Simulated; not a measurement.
Method: DFT PBE, scalar-relativistic, plane waves, PAW, and for the lanthanide a 4f-in-core norm-conserving potential. Settings: cutoff 660 eV, Γ-centred meshes spaced at most about 0.3 Å⁻¹, and about 0.25 Å⁻¹ or finer for metals (2π included), Gaussian smearing. No spin polarisation.

All energies are static (0 K, no zero-point motion).

Task: Which of these relaxed structures of Sr2PrF3 is the lowest in energy?
1.

```
CELL_PARAMETERS angstrom
6.84340 0.00000 0.00000
-3.42170 5.92656 0.00000
0.00000 0.00000 3.42142
ATOMIC_POSITIONS crystal
Sr 0.33333 0.66667 0.00000
Sr 0.66667 0.33333 0.00000
Pr 0.00000 0.00000 0.00000
F 0.50000 0.00000 0.50000
F 0.50000 0.50000 0.50000
F 0.00000 0.50000 0.50000
```

2.

```
CELL_PARAMETERS angstrom
3.60308 0.00000 0.00000
0.00000 3.60308 0.00000
0.00000 0.00000 11.67781
ATOMIC_POSITIONS crystal
Sr 0.50000 0.50000 0.69563
Sr 0.50000 0.50000 0.30437
Pr 0.00000 0.00000 0.00000
F 0.00000 0.00000 0.68957
F 0.00000 0.00000 0.31043
F 0.50000 0.50000 0.50000
```

Result: 2. The other, cell 1, lies 0.37 eV/atom higher. Forms: cell 2 P4/mmm; cell 1 P6/mmm. Counting F atoms around Pr and Sr (those within 1.25 times the shortest such distance or 1.15 times the sum of covalent radii, 1.27 where that leaves under three; a plus sign parts nearer from farther groups; the shortest distance is added where it exceeds 1.18 times the sum of covalent radii): cell 2 has Sr 1+4, Pr 2 from 3.6 Å; cell 1 has Sr 6, Pr 12 from 3.8 Å. Both come from invented guesses.

Cells relaxed within their symmetry can be saddle points. Some types were kept out of the candidates beforehand, so the set may lack a known form.

The lanthanide is trivalent by construction, without f bands, f moments or other valences.
